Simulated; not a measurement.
**CoN: one geometry, two states**

An SCF can end in more than one state. Here CoN, a known structure type filled with other elements, at an estimated volume, is run from each state found earlier: which lies lowest, and what else changes?

All numbers below are computed with an electronic-structure code (DFT, r2SCAN, with U_eff = 6.86 eV on Co d, plane waves, PAW).

**1. The structure**

It takes space group Fm-3m (No. 225, cubic). The conventional cell has a = 4.171 Å, b = 4.171 Å, c = 4.171 Å, α = 90.00°, β = 90.00°, γ = 90.00°. Around Co (site symmetry m-3m) lie 6 N at 2.09 Å. N (site symmetry m-3m) has 6 Co at 2.09 Å as nearest neighbours.

Its coordinates follow in the input file.

The states: A, Co1 up, Co2 down (collinear spin); B, Co1 up, Co2 up, N3 down, N4 down (collinear spin). Each run reads its own saved solution as saved_state.

**2. Run from state A**

input.yaml

```yaml
crystal:
  lattice:
    - [2.085298, 2.085298, 4.170596]
    - [4.170596, 2.085298, 2.085298]
    - [2.085298, 4.170596, 2.085298]
  atoms:
    - { symbol: Co, position: [0.0, 0.0, 0.0], spin: 3.0 }
    - { symbol: Co, position: [0.5, 0.5, 0.5], spin: -3.0 }
    - { symbol: "N", position: [0.25, 0.25, 0.25], spin: 0.0 }
    - { symbol: "N", position: [0.75, 0.75, 0.75], spin: 0.0 }
kpoints:
  mp_grid: { grid: [7, 7, 7], shift: [0, 0, 0] }
magnetization:
  spin_polarized: true
scf:
  occupations: { method: fermi_dirac }
  lower_state_search: "off"
  max_iter: 200
hamiltonian:
  pseudopotentials: { kind: paw }
  xc: r2scan
  hubbard:
    projectors: all-electron-ortho-atomic
    sites: [{ species: Co, l: d, u_eff: 6.86 }]
basis:
  ecutwfc: 500
  fft_grid_basis: typed
output:
  forces: true
  stress: true
  eigenvalues: true
  bader: true
  populations: true
  elf: true
  write_potential: true
  volumetric_format: npy
  dos:
    e_range: [-12, 8]
    de: 0.05
    projected: { site_lists: { Co: [Co], "N": ["N"] } }
checkpoint:
  read: saved_state
```

**4. Run from state B**

Edit input.yaml of step 2 so:

```diff
@@ -7,7 +7,19 @@
     - { symbol: Co, position: [0.0, 0.0, 0.0], spin: 3.0 }
-    - { symbol: Co, position: [0.5, 0.5, 0.5], spin: -3.0 }
+    - { symbol: Co, position: [0.5, 0.5, 0.5], spin: 3.0 }
     - { symbol: "N", position: [0.25, 0.25, 0.25], spin: 0.0 }
     - { symbol: "N", position: [0.75, 0.75, 0.75], spin: 0.0 }
+  symmetry: { detect: false, time_reversal: true }
 kpoints:
   mp_grid: { grid: [7, 7, 7], shift: [0, 0, 0] }
+  band_path:
+    path:
+      - [0.0, 0.0, 0.0]
+      - [0.5, 0.5, 1.0]
+      - [0.875, 0.875, 1.25]
+      - [0.75, 1.125, 1.125]
+      - [0.0, 0.0, 0.0]
+      - [1.0, 1.0, 1.0]
+      - [0.75, 1.0, 1.25]
+      - [0.5, 0.5, 1.0]
+    npoints: 8
 magnetization:
```

(Steps that only read results are left out.)

What does the calculation give? Wanted: for each run, free energy; largest site moment; size of the net moment; gap; pressure; largest force.

As calculated:

```
state  free energy (meV/atom)  largest site moment (μB)  size of the net moment (μB/cell)    gap (eV)  pressure (GPa)  largest force (eV/Å)  SCF cycles
    A                   262.9                      2.47                              0.00       metal            19.2                  0.00           9
    B                     0.0                      2.44                              4.00  half-metal            16.3                  0.11          10
```

**Reading.** State B lies lowest, 262.9 meV per atom under state A. They differ in kind: A is a metal, B is a half-metal. At the same volume their pressures differ by 2.9 GPa. Every run converged, so convergence alone does not show that a state is the lowest.

Caveats: the k mesh is coarse for a cell without a gap.

Time and hardware: of two timed runs behind this (inputs of 4 atoms), the shorter took 35 s of wall time and the longer 97 s, on one thread (processor not recorded). The program was a development build.
